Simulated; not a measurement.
## From formation energies to a reaction energy: In3Ga2As5

Theory: DFT PBE, scalar-relativistic, plane waves, PAW. Settings: cutoff 420 eV, Γ-centred meshes spaced at most about 0.3 Å⁻¹, and about 0.25 Å⁻¹ or finer for metals (2π included), Gaussian smearing. No spin polarisation.

Formation energies are uncorrected and refer to the elements' standard structures at the same level.

Temperature and zero-point effects are left out. The k mesh leaves some 4 meV/atom of noise in the energy of each metallic cell. The reference form of As is held partly by dispersion forces, which this level lacks.

A trial structure of In3Ga2As5 (reached from: In and Ga ordered on zinc blende sites; relaxed: space group I-4m2 (No. 119), a = 4.241 Å, c = 30.222 Å) has a formation energy of -0.268 eV/atom. At its composition the lowest mixture among the elements and 9 reference phases computed alike (others may be missing) consists of these:

```tsv
phase	source	ΔE_f (eV/atom)
GaAs (F-43m)	COD	-0.352
InAs (F-43m)	Materials Project	-0.244
```

Question: Write the balanced decomposition and find its energy per atom, per formula unit and per mole of formula units.

Answer: Balancing In, Ga and As gives In3Ga2As5 → 2 GaAs + 3 InAs. The left side holds 10 atoms, and the products take 4/10 (GaAs) and 6/10 (InAs) of them. The mixture therefore lies at 4/10 × (-0.352) + 6/10 × (-0.244) = -0.287 eV/atom. The reaction energy is -0.287 − (-0.268) = -0.019 eV/atom. Times 10 atoms that is -0.190 eV per In3Ga2As5, and times 96.485 it is -18 kJ per mole of In3Ga2As5. Decomposition is downhill, so the trial structure is unstable against this mixture. A margin this small is within the errors of the functional.
